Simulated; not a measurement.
Write the native input for the program that does the following.

```yaml
Task: single point
Functional: PBE
Potentials_or_basis: built-in PAW
Cutoff: "420 eV (not typed: the program's choice for these potentials)"
k_mesh: 6 × 6 × 6
Occupations: gaussian, width 0.05 eV
Spin: collinear spin, program default start
Hubbard_terms: Mn d U = 3 eV
Hubbard_projectors: ortho-atomic (the default)
Double_counting: fll (the default)
```

The system is MnSe2.

```
CELL_PARAMETERS angstrom
1.84394 1.06460 5.57491
-1.84394 1.06460 5.57491
0.00000 -2.12919 5.57491
ATOMIC_POSITIONS crystal
Mn 0.00000 0.00000 0.00000
Se 0.25200 0.25200 0.25200
Se 0.74800 0.74800 0.74800
```

The cell was built by a generator and needn't be a form met in nature.

The input as run:

input.yaml

```yaml
crystal:
  lattice:
    - [1.84393583, 1.06459685, 5.57491248]
    - [-1.84393583, 1.06459685, 5.57491248]
    - [0.0, -2.1291937, 5.57491248]
  atoms:
    - { symbol: Mn, position: [0.0, 0.0, 0.0] }
    - { symbol: Se, position: [0.252, 0.252, 0.252] }
    - { symbol: Se, position: [0.748, 0.748, 0.748] }
hamiltonian:
  xc: pbe
  pseudopotentials: { kind: paw }
  hubbard: { sites: [{ species: Mn, l: d, u_eff: 3.0 }] }
magnetization:
  spin_polarized: true
kpoints:
  mp_grid: { grid: [6, 6, 6] }
scf:
  occupations: { method: gaussian, width: 0.05 }
output:
  forces: true
  stress: true
  eigenvalues: true
```

Potentials or basis: built-in PAW.

Launch:

```bash
$ dft run input.yaml --threads 2 --pin off --max-ram 5632MiB --backend cpu --events-out ev --progress --plain --runs-dir out
```

It gave:

```yaml
Pressure: 2.2 GPa
Largest_force: 0.198 eV/Å
Band_gap_on_the_k_mesh: none (metal or under the smearing width)
Net_moment: 3.14 μB per cell
Absolute_moment: 4.76 μB per cell
Site_moments: Mn +3.71; Se -0.28 μB
```

Caveat: the magnetic or orbital state may not be the lowest; a cell with one magnetic atom can't hold antiferromagnetic order, which such compounds often take.

It took 110 s on 2 threads of Arm Neoverse V1, with other jobs on the host, peak memory 0.9 GiB.
